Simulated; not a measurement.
Suppose BeZn3Se4 takes space group P-43m (No. 215), with Be on 1a; Zn on 3c; Se on 4e. The guess for BeZn3Se4 was made by a generator: species swapped into a database cell of Cu3AsS4, with Zn on the Cu sites, Be on the As sites and Se on the S sites.

These are results of DFT PBE, scalar-relativistic, plane waves, PAW, not measurements. Cutoff 420 eV, Γ-centred mesh, Gaussian smearing, no spin polarisation.

The zero of energy is the elements' standard structures at the same level; no fitted shifts are applied.

Q: Give the relaxed lattice parameters and positions.

A:

Space group P-43m (No. 215). a = 5.594 Å, b = 5.594 Å, c = 5.594 Å, α = 90.00°, β = 90.00°, γ = 90.00°
```
atom  site  symmetry       x       y       z
  Be    1a      -43m  0.0000  0.0000  0.0000
  Zn    3c     -42.m  0.0000  0.5000  0.5000
  Se    4e       .3m  0.2355  0.7645  0.7645
```

Be is surrounded by 4 Se at 2.28 Å; Zn has 4 Se at 2.47 Å; Se has 1 Be at 2.28 Å and 3 Zn at 2.47 Å. Another local minimum with the same sites may exist.

Q: Where does its energy lie, and is it a metal?

A: The formation energy is −0.716 eV/atom and the gap on the 6×6×6 mesh of the 8-atom cell is 1.75 eV. A negative formation energy is needed for stability but isn't enough: competing phases decide.

The last run used Gaussian smearing of 0.02 eV. Kohn–Sham gaps at this level usually fall short of measured ones. The reference form of Se is held partly by dispersion forces, which this level lacks. A later test with randomly moved atoms came back to the same energy, though modes that don't fit the test's cell weren't probed.

Of two of the runs behind this (PBE cell relaxation; inputs of 8 atoms), the shorter took 16 s of wall time and the longer 66 s, on one thread of Intel Xeon at 2.7 GHz. Launch command: `dft run input.yaml --threads 1 --pin off --max-ram 2560MiB --backend cpu --events-out ev --progress --plain --runs-dir out`. The hosts were shared, and the program was a development build.
